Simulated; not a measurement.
Kick test of a cell of AlRuN

The cell was found from a structure generator's guess, not taken from experiment.

These are results of DFT PBE, scalar-relativistic, plane waves, PAW, not measurements. Plane waves to 420 eV, a k mesh through Γ of 12×12×4 on the computed 6-atom cell and Gaussian smearing (0.01 eV); no spin polarisation.

The cell below (6 atoms, space group P6_3mc (No. 186)) is relaxed within its symmetry.

```xyz
6
Lattice="2.8864 0.0000 0.0000 -1.4432 2.4997 0.0000 0.0000 0.0000 9.0810" Properties=species:S:1:pos:R:3 pbc="T T T"
Al    0.0000    1.6665    2.2963
Al    1.4432    0.8332    6.8368
Ru    0.0000    0.0000    8.8444
Ru    0.0000    0.0000    4.3038
N     1.4432    0.8332    1.0701
N     0.0000    1.6665    5.6106
```

For the test a repeat of it with 12 atoms (edges 2.89, 5.00, 9.08 Å) was strained at random (σ = 1.5 % a component), the atoms were moved at random (σ = 0.10 Å), and all was relaxed again on a coarse 8×4×4 mesh (in the run’s order of axes) with 0.20 eV smearing, with no symmetry imposed.

Q: What happens?

A: It returns, within 1 meV/atom of the unmoved cell on that mesh and with the same symmetry when read at 0.1 Å. So it is stable against the distortions that fit this cell and that this random move excites. Modes that don't fit the cell aren't tested.

Wall-clock times, where recorded: PBE single point (12 atoms), 13 s; PBE cell relaxation (2 runs, 6 to 12 atoms), 35 s to 3.1 min each. They ran on one thread of Intel Xeon 6975P-C (Granite Rapids). Each time covers all that its run computed. The hosts were shared, and the program was a development build.
